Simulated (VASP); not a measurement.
# Ga3Sb (P1) in VASP: notebook

The runs below take Ga3Sb through relaxation of cell and atoms, single point, with PBE, r2SCAN.

Program: VASP 6.6.1. These are calculated values, not measurements. Logs are shortened: lines on timing, memory, paths and dates and some standing lists are left out, and cuts for length are marked.

### Step 1. The crystal as given

The typed cell holds 8 atoms: a = 4.162 Å, b = 4.881 Å, c = 8.704 Å, α = 90.07°, β = 90.14°, γ = 92.39°.

The cell was built by a generator and needn't be a form met in nature.

### Step 2. Relaxation of cell and atoms, PBE

The input, INCAR:

```
SYSTEM = Ga3Sb
PREC = Accurate
ENCUT = 520
EDIFF = 1E-6
ISMEAR = 0
SIGMA = 0.1
LREAL = .FALSE.
LASPH = .TRUE.
NELM = 120
ALGO = Normal
ISIF = 3
LWAVE = .FALSE.
LCHARG = .FALSE.
GGA = PE
IBRION = 2
NSW = 90
EDIFFG = -0.01
KPAR = 8
```

The input, KPOINTS:

```
Automatic mesh
0
G
  6 4 4
  0 0 0
```

The input, POSCAR:

```
Ga3Sb
1.0
    4.1620648700      0.0000000000      0.0000000000
   -0.2039474400      4.8769043600      0.0000000000
   -0.0206097000     -0.0114539200      8.7035446600
Ga Sb
6 2
Direct
    0.0092789300      0.4900035200      0.2699276100
    0.0241614600      0.5029632200      0.7708201900
    0.5135708800      0.4860789600      0.0174138500
    0.5032120800      0.4971842500      0.5113047900
    0.0006384000      0.9576481700      0.9910065800
    0.0027835100      0.9588554800      0.4932080300
    0.5036132600      0.0103212100      0.2391886500
    0.5100731900      0.0341615700      0.7384972500
```

Potentials or basis: VASP PAW PBE potentials, release 64 (Ga_d, Sb).

Run with:

```console
> cat potpaw_PBE.64/Ga_d/POTCAR potpaw_PBE.64/Sb/POTCAR > POTCAR
> mpirun -np 8 vasp_std > vasp.out
```

OUTCAR:

```text
SYSTEM = Ga3Sb
   PREC = Accurate
   ENCUT = 520
   EDIFF = 1E-6
   ISMEAR = 0
   LREAL = .FALSE.
   LASPH = .TRUE.
   NELM = 120
   ISIF = 3
   GGA = PE
   IBRION = 2
   NSW = 90
   EDIFFG = -0.01

 ion  position               nearest neighbor table
   1  0.009  0.490  0.270-   7 3.09   7 3.19   7 3.21
   2  0.024  0.503  0.771-   8 3.08   8 3.13   8 3.23
   3  0.514  0.486  0.017-   7 3.02   7 3.21   8 3.28
   4  0.503  0.497  0.511-   8 3.01   8 3.28
   5  0.001  0.958  0.991-   7 3.01   7 3.01   8 3.03   8 3.07
   6  0.003  0.959  0.493-   8 3.00   8 3.01   7 3.05   7 3.05
   7  0.504  0.010  0.239-   5 3.01   5 3.01   3 3.02   6 3.05   6 3.05   1 3.09   1 3.19   3 3.21
                             1 3.21
   8  0.510  0.034  0.738-   6 3.00   4 3.01   6 3.01   5 3.03   5 3.07   2 3.08   2 3.13   2 3.23
                             3 3.28   4 3.28

  LATTYP: Found a triclinic cell.
 ALAT       =     4.1620648700
 B/A-ratio  =     1.5727062500
 C/A-ratio  =     2.0911679347
 COS(alpha) =     0.0005989451
 COS(beta)  =     0.0023679576
 COS(gamma) =     0.6670040921

  Lattice vectors:

 A1 = (   4.1620648700,   0.0000000000,   0.0000000000)
 A2 = (   4.3660123100,  -4.8769043600,   0.0000000000)
 A3 = (   0.0206097000,   0.0114539200,  -8.7035446600)

Analysis of symmetry for initial positions (statically):
=====================================================================
 Subroutine PRICEL returns:
 Original cell was already a primitive cell.

 Routine SETGRP: Setting up the symmetry group for a
 triclinic supercell.

 Subroutine GETGRP returns: Found  1 space group operations
 (whereof  1 operations were pure point group operations)
 out of a pool of  2 trial point group operations.

The static configuration has the point symmetry C_1 .

Analysis of symmetry for dynamics (positions and initial velocities):
=====================================================================
 Subroutine PRICEL returns:
 Original cell was already a primitive cell.

 Routine SETGRP: Setting up the symmetry group for a
 triclinic supercell.

 Subroutine GETGRP returns: Found  1 space group operations
 (whereof  1 operations were pure point group operations)
 out of a pool of  2 trial point group operations.

The dynamic configuration has the point symmetry C_1 .

[... 130 lines left out ...]
     AMIX_MAG =   1.60;   BMIX_MAG =  1.00
  volume/ion in A,a.u.               =      22.08       149.02
  Fermi-wavevector in a.u.,A,eV,Ry     =   1.297735  2.452363 22.913786  1.684116
  Thomas-Fermi vector in A             =   2.429108
   LORBIT       =      0    0 simple, 1 ext, 2 COOP (PROOUT), +10 PAW based schemes
   GGA     = PE    functional components
   LHFCALC =     F    Hartree Fock is set to
   AEXX    =    0.0000 exact exchange contribution
   IVDW    =     0    specifies the selected vdW correction
   LEPSILON=     F    determine dielectric tensor
   LRPA    =     F    only Hartree local field effects (RPA)
 conjugate gradient relaxation of ions
 non-spin polarized calculation
 Gauss-broadening in eV      SIGMA  =   0.10
  energy-cutoff  :      520.00
  volume of cell :      176.66
 maximum number of plane-waves:      4788
   NGX = 15   NGY = 19   NGZ = 33

--------------------------------------- Ionic step        1  -------------------------------------------

 number of electron      88.0000027 magnetization

 Free energy of the ion-electron system (eV)
  ---------------------------------------------------
  ext. energy  EPLUGINS =         0.00000000
  ---------------------------------------------------
  free energy    TOTEN  =       -25.17817299 eV

  energy without entropy =      -25.16082531  energy(sigma->0) =      -25.16949915

------------------------ aborting loop because EDIFF is reached ----------------------------------------

  FORCE on cell =-STRESS in cart. coord.  units (eV):
  Direction    XX          YY          ZZ          XY          YZ          ZX
  --------------------------------------------------------------------------------------
  -------------------------------------------------------------------------------------
  Total       -0.8062761      0.3709523      0.1194515     -0.4345736     -0.1463517     -0.0031386
  in kB       -7.3121507      3.3641812      1.0833105     -3.9411654     -1.3272692     -0.0284639
  external PRESSURE =      -0.9548863 kB  Pullay stress =       0.0000000 kB
[... 107 lines left out ...]
  FREE ENERGIE OF THE ION-ELECTRON SYSTEM (eV)
  ---------------------------------------------------
  free  energy   TOTEN  =       -25.2022121940 eV

  energy  without entropy=      -25.1871356882  energy(sigma->0) =      -25.19467394

[... ionic steps 4 to 68 ...]

--------------------------------------- Ionic step       69  -------------------------------------------

 number of electron      87.9999999 magnetization

------------------------ aborting loop because EDIFF is reached ----------------------------------------
[... 79 lines left out ...]
--------------------------------------- Ionic step       71  -------------------------------------------

 number of electron      88.0000001 magnetization

 Free energy of the ion-electron system (eV)
  ---------------------------------------------------
  ext. energy  EPLUGINS =         0.00000000
  ---------------------------------------------------
  free energy    TOTEN  =       -25.26258997 eV

  energy without entropy =      -25.25107336  energy(sigma->0) =      -25.25683167

 E-fermi :   5.9256     XC(G=0): -10.4433

 val. band max:        5.8723481848   @ k =   0.3333   0.2500   0.0000
 cond. band min:       5.9377281106   @ k =   0.5000  -0.0000   0.2500
 fundamental gap:      0.0653799257
 Fermi energy:         5.9256318330

 k-point     1 :       0.0000    0.0000    0.0000
  band No.  band energies     occupation
      1      -9.1343      2.00000
      2      -9.0966      2.00000
      3      -9.0714      2.00000
      4      -9.0617      2.00000
      5      -9.0604      2.00000
      6      -9.0489      2.00000
[... 1309 lines left out ...]
     51       8.7121      0.00000
     52       9.2262      0.00000

 [... further k-points ...]

------------------------ aborting loop because EDIFF is reached ----------------------------------------

  FORCE on cell =-STRESS in cart. coord.  units (eV):
  Direction    XX          YY          ZZ          XY          YZ          ZX
  --------------------------------------------------------------------------------------
  -------------------------------------------------------------------------------------
  Total        0.0240111      0.0304418      0.0394072      0.0006591     -0.0154271      0.0254962
  in kB        0.2169969      0.2751135      0.3561369      0.0059569     -0.1394206      0.2304180
  external PRESSURE =       0.2827491 kB  Pullay stress =       0.0000000 kB
[... 23 lines left out ...]
  FREE ENERGIE OF THE ION-ELECTRON SYSTEM (eV)
  ---------------------------------------------------
  free  energy   TOTEN  =       -25.2625899717 eV

  energy  without entropy=      -25.2510733618  energy(sigma->0) =      -25.25683167

 reached required accuracy - stopping structural energy minimisation
```

CONTCAR:

```text
Ga3Sb
   1.00000000000000
     4.0658893566395689   -0.0401072922921989   -0.0537171663843882
    -0.2399954910243940    5.0628174428285782   -0.0313943256930949
    -0.1390048439284018   -0.0783870030938032    8.6187461337288713
  Ga              Sb
     6     2
Direct
     0.0208220814012106    0.5099970205705765    0.2543864219496224
     0.0233986616575245    0.5122437538573135    0.7529974044305161
     0.5001327330647680    0.4857562904835461    0.0065159795656745
     0.5015343917313498    0.4854153223874687    0.5055260655744505
     0.9999081316081874    0.9123193415252423    0.0027160181667876
     0.0003789743272876    0.9151618937935420    0.5030972203286553
     0.5094157743560663    0.0565115165406989    0.2526584227753406
     0.5117409618536108    0.0598112408416073    0.7534694172089521

  0.00000000E+00  0.00000000E+00  0.00000000E+00
  0.00000000E+00  0.00000000E+00  0.00000000E+00
  0.00000000E+00  0.00000000E+00  0.00000000E+00
  0.00000000E+00  0.00000000E+00  0.00000000E+00
  0.00000000E+00  0.00000000E+00  0.00000000E+00
  0.00000000E+00  0.00000000E+00  0.00000000E+00
  0.00000000E+00  0.00000000E+00  0.00000000E+00
  0.00000000E+00  0.00000000E+00  0.00000000E+00
```

Wall time 25 min (8 MPI ranks of Intel Xeon 6975P-C (Granite Rapids), shared host); peak memory 0.59 GiB.

Results:

```yaml
Free_energy: -25.2626 eV
Relaxed_volume: 22.16 Å³/atom
Relaxed_cell: a = 4.066 Å, b = 5.069 Å, c = 8.620 Å, α = 90.83°, β = 91.68°, γ = 93.27°
Space_group_after_relaxing_to_0.05_Å: P1 (No. 1)
Energy_gained_by_relaxing: 10.6 meV/atom
Ionic_steps: 71
Pressure_after_relaxing: 0.0 GPa
Largest_force_after_relaxing: 0.008 eV/Å
Band_gap_on_the_k_mesh: none (metal or under the smearing width)
```

Forces on the atoms (eV/Å):
```
Ga   0.002  0.002 -0.002
Ga   0.002  0.000  0.001
Ga  -0.006  0.001  0.000
Ga  -0.007  0.004  0.002
Ga   0.001 -0.006  0.000
Ga   0.001 -0.007  0.001
Sb   0.005  0.004  0.001
Sb   0.002  0.002 -0.003
```

Step by step:
```
step  energy change (eV)  largest force (eV/Å)  pressure (GPa)  volume (Å³)
   1              0.0000                0.0945           -0.10       176.66
   3             -0.0240                0.0663            0.35       175.26
   5             -0.0259                0.0576            0.47       174.75
   7             -0.0332                0.0639           -0.03       176.47
   9             -0.0336                0.0679           -0.12       176.97
  11             -0.0460                0.0622           -0.09       176.46
  13             -0.0497                0.0537            0.05       176.22
  15             -0.0540                0.0691            0.15       175.97
  17             -0.0572                0.0731           -0.27       177.70
  19             -0.0632                0.0599           -0.08       177.05
  21             -0.0636                0.0581            0.04       176.86
  23             -0.0671                0.0383            0.06       177.09
  25             -0.0678                0.0280           -0.09       177.55
  27             -0.0683                0.0305           -0.09       177.62
  29             -0.0687                0.0411            0.26       176.30
  31             -0.0697                0.0305           -0.03       176.96
  33             -0.0702                0.0309           -0.06       177.04
  35             -0.0714                0.0338           -0.04       177.35
  37             -0.0732                0.0313            0.10       177.02
  39             -0.0734                0.0319            0.13       176.91
  41             -0.0744                0.0298           -0.09       177.67
  43             -0.0761                0.0293           -0.02       177.40
  45             -0.0766                0.0420           -0.01       177.16
  47             -0.0785                0.0435            0.14       176.81
  49             -0.0802                0.0487            0.35       175.80
  51             -0.0809                0.0472            0.28       176.18
  53             -0.0820                0.0454            0.01       177.19
  55             -0.0823                0.0439            0.06       176.97
  57             -0.0824                0.0443            0.11       176.91
  59             -0.0828                0.0422            0.05       177.07
  61             -0.0836                0.0343           -0.12       177.73
  63             -0.0841                0.0231           -0.02       177.44
  65             -0.0842                0.0176           -0.02       177.24
  67             -0.0842                0.0169            0.00       177.23
  69             -0.0843                0.0108            0.04       177.20
  71             -0.0844                0.0081            0.03       177.28
```

Final structure:
```xyz
8
Lattice="4.0659 -0.0401 -0.0537 -0.2400 5.0628 -0.0314 -0.1390 -0.0784 8.6187" Properties=species:S:1:pos:R:3 pbc="T T T"
Ga   -0.0731    2.5612    2.1754
Ga   -0.1325    2.5334    6.4726
Ga    1.9160    2.4387    0.0140
Ga    1.8524    2.3978    4.3148
Ga    3.8462    4.5786   -0.0589
Ga   -0.2880    4.5938    4.3073
Sb    2.0225    0.2459    2.1485
Sb    1.9616    0.2232    6.4646
```

The run has no spin-orbit coupling, so splittings on Sb are missing.

### Step 3. Relaxation of cell and atoms, PBE

This run uses another cell than the first one, of 22.16 Å³/atom, 1.004 times its volume.

Edit INCAR of step 2 so:

```diff
@@ -3,3 +3,3 @@
 ENCUT = 520
-EDIFF = 1E-6
+EDIFF = 1E-7
 ISMEAR = 0
@@ -15,4 +15,5 @@
 IBRION = 2
-NSW = 90
-EDIFFG = -0.01
+NSW = 60
+EDIFFG = -0.005
+POTIM = 0.3
 KPAR = 8
```

KPOINTS is that of step 2.

The input, POSCAR:

```
Ga3Sb                                   
1.0
    4.0658893566     -0.0401072923     -0.0537171664
   -0.2399954910      5.0628174428     -0.0313943257
   -0.1390048439     -0.0783870031      8.6187461337
  Ga              Sb            
     6     2
Direct
     0.0208220814012106    0.5099970205705765    0.2543864219496224
     0.0233986616575245    0.5122437538573135    0.7529974044305161
     0.5001327330647680    0.4857562904835461    0.0065159795656745
     0.5015343917313498    0.4854153223874687    0.5055260655744505
     0.9999081316081874    0.9123193415252423    0.0027160181667876
     0.0003789743272876    0.9151618937935420    0.5030972203286553
     0.5094157743560663    0.0565115165406989    0.2526584227753406
     0.5117409618536108    0.0598112408416073    0.7534694172089521
```

Potentials or basis: VASP PAW PBE potentials, release 64 (Ga_d, Sb).

Run with:

```console
> cat potpaw_PBE.64/Ga_d/POTCAR potpaw_PBE.64/Sb/POTCAR > POTCAR
> mpirun -np 8 vasp_std > vasp.out
```

Run time: 3.9 min. Hardware: 8 MPI ranks of Intel Xeon 6975P-C (Granite Rapids), shared host; peak memory 0.56 GiB.

Results (log left out):

| Quantity | Value |
| --- | --- |
| Free energy | -25.2629 eV |
| Relaxed volume | 22.16 Å³/atom |
| Relaxed cell | a = 4.067 Å, b = 5.069 Å, c = 8.621 Å, α = 90.89°, β = 91.63°, γ = 93.30° |
| Space group after relaxing (to 0.05 Å) | P1 (No. 1) |
| Energy gained by relaxing | 0.0 meV/atom |
| Ionic steps | 11 |
| Pressure after relaxing | 0.0 GPa |
| Largest force after relaxing | 0.004 eV/Å |
| Band gap on the k mesh | none (metal or under the smearing width) |

Forces on the atoms (eV/Å):
```
Ga  -0.002  0.001 -0.001
Ga  -0.004 -0.001  0.001
Ga   0.000 -0.001 -0.001
Ga  -0.001  0.000  0.000
Ga   0.001 -0.001  0.000
Ga   0.001 -0.002  0.000
Sb   0.002  0.003  0.001
Sb   0.002  0.000  0.000
```

The path:
```csv
step,energy change (eV),largest force (eV/Å),pressure (GPa),volume (Å³)
1,0.0000,0.0106,0.01,177.28
2,0.0000,0.0093,0.03,177.31
3,-0.0001,0.0083,0.01,177.37
4,-0.0001,0.0072,-0.03,177.51
5,-0.0001,0.0071,-0.01,177.44
6,-0.0001,0.0062,0.02,177.41
7,-0.0001,0.0062,0.02,177.40
8,-0.0001,0.0058,0.02,177.39
9,-0.0001,0.0051,0.01,177.35
10,-0.0002,0.0039,0.04,177.28
11,-0.0002,0.0039,0.02,177.31
```

Final structure:
```
Ga Sb
1.0
     4.06604   -0.04088   -0.05206
    -0.24101    5.06280   -0.03413
    -0.13551   -0.08285    8.61993
Ga Sb
6 2
Direct
  0.02124 0.51024 0.25414
  0.02352 0.51189 0.75308
  0.49888 0.48560 0.00672
  0.50014 0.48611 0.50579
  0.00005 0.91166 0.00259
  0.00071 0.91414 0.50300
  0.51048 0.05731 0.25279
  0.51231 0.06027 0.75327
```

Levels at points of the mesh, in eV from the Fermi level:
| k point | band 42 | band 43 | band 44 | band 45 | band 46 | band 47 |
| --- | --- | --- | --- | --- | --- | --- |
| (0.00, 0.00, 0.00) | -1.98 | -1.44 | -0.53 | 0.79 | 1.89 | 1.91 |
| (0.50, 0.00, 0.00) | -1.21 | -1.10 | -1.03 | -0.59 | -0.19 | 0.23 |
| (0.00, 0.50, 0.00) | 0.04 | 0.08 | 0.46 | 1.16 | 1.32 | 1.54 |
| (0.50, 0.50, 0.00) | -3.15 | -0.41 | 0.43 | 0.70 | 0.86 | 1.23 |
| (0.00, 0.00, 0.50) | -1.56 | 0.06 | 0.09 | 1.05 | 1.08 | 1.51 |
| (0.50, 0.00, 0.50) | -2.19 | -1.46 | -1.43 | -0.55 | -0.52 | 1.11 |
| (0.00, 0.50, 0.50) | -0.13 | 0.46 | 0.47 | 0.79 | 0.80 | 2.17 |
| (0.50, 0.50, 0.50) | -2.49 | -2.07 | -2.07 | -1.24 | -1.23 | 3.46 |

Spin-orbit coupling is left out, which matters for the levels of Sb.

### Step 4. Single point, r2SCAN

This run uses another cell than the first one, of 22.16 Å³/atom, 1.004 times its volume.

The input, INCAR:

```
SYSTEM = Ga3Sb
PREC     = Accurate       ! precision mode
ENCUT    = 520            ! plane-wave cutoff, eV
EDIFF    = 1E-6           ! SCF threshold, eV
ISMEAR   = 0              ! smearing method
SIGMA    = 0.1            ! smearing width, eV
LREAL    = .FALSE.        ! projectors in reciprocal space
LASPH    = .TRUE.         ! aspherical terms in the spheres
NELM     = 150            ! most SCF steps
ALGO     = Normal         ! electronic algorithm
ISIF     = 2              ! what is computed and relaxed
LWAVE    = .FALSE.        ! write WAVECAR
LCHARG   = .FALSE.        ! write CHGCAR
METAGGA  = R2SCAN         ! meta-GGA
LMIXTAU  = .TRUE.       
KPAR     = 8
```

The input, KPOINTS:

```
regular mesh
0
G
  6 4 4
  0 0 0
```

The input, POSCAR:

```
Ga3Sb                                   
1.0
    4.0660359997     -0.0408774448     -0.0520585867
   -0.2410117365      5.0627981555     -0.0341313172
   -0.1355062844     -0.0828458458      8.6199287678
  Ga              Sb            
     6     2
Direct
     0.0212384266133705    0.5102421631180650    0.2541375250881304
     0.0235185115401510    0.5118892046231326    0.7530760095457923
     0.4988768806565255    0.4855984428956202    0.0067220042615360
     0.5001403617708101    0.4861143735645120    0.5057889938703742
     0.0000502865673680    0.9116555388035704    0.0025899061040410
     0.0007109733105062    0.9141409831674518    0.5029951398945347
     0.5104829003275857    0.0573080111004991    0.2527904660731317
     0.5123133692136879    0.0602676627271373    0.7532669051624657
```

Run with:

```console
> cat potpaw_PBE.64/Ga_d/POTCAR potpaw_PBE.64/Sb/POTCAR > POTCAR
> mpirun -np 8 vasp_std > vasp.out
```

Run time: 3.6 min. Hardware: 8 MPI ranks of Intel Xeon 6975P-C (Granite Rapids), shared host; peak memory 0.56 GiB.

Results (log left out):

```
Free energy            : -118.6390 eV
Pressure               : -1.8 GPa
Largest force          : 0.225 eV/Å
Band gap on the k mesh : none (metal or under the smearing width)
```

Forces on the atoms (eV/Å):
```
Ga   0.023 -0.023  0.001
Ga   0.019 -0.019  0.004
Ga  -0.010  0.007  0.010
Ga  -0.006  0.007  0.009
Ga  -0.016 -0.212  0.003
Ga  -0.018 -0.205  0.001
Sb   0.002  0.220 -0.013
Sb   0.005  0.224 -0.013
```

Stress tensor (GPa, compression positive):
```
-1.58 -0.19 -0.15
-0.19 -1.41 -0.07
-0.15 -0.07 -2.38
```

Levels at points of the mesh, in eV from the Fermi level:
| k point | band 42 | band 43 | band 44 | band 45 | band 46 | band 47 |
| --- | --- | --- | --- | --- | --- | --- |
| (0.00, 0.00, 0.00) | -2.11 | -1.36 | -0.68 | 0.73 | 1.91 | 2.13 |
| (0.50, 0.00, 0.00) | -1.24 | -1.19 | -1.15 | -0.67 | -0.14 | 0.16 |
| (0.00, 0.50, 0.00) | -0.07 | -0.03 | 0.44 | 1.24 | 1.50 | 1.65 |
| (0.50, 0.50, 0.00) | -3.30 | -0.55 | 0.49 | 0.83 | 0.98 | 1.24 |
| (0.00, 0.00, 0.50) | -1.75 | 0.05 | 0.08 | 1.18 | 1.21 | 1.62 |
| (0.50, 0.00, 0.50) | -2.34 | -1.55 | -1.52 | -0.56 | -0.53 | 1.20 |
| (0.00, 0.50, 0.50) | -0.08 | 0.50 | 0.50 | 0.80 | 0.81 | 2.29 |
| (0.50, 0.50, 0.50) | -2.63 | -2.18 | -2.18 | -1.29 | -1.28 | 3.61 |

Caveat: the PAW data sets were made with another functional, which shifts forces and pressure a little. Spin-orbit coupling is left out, which matters for the levels of Sb.
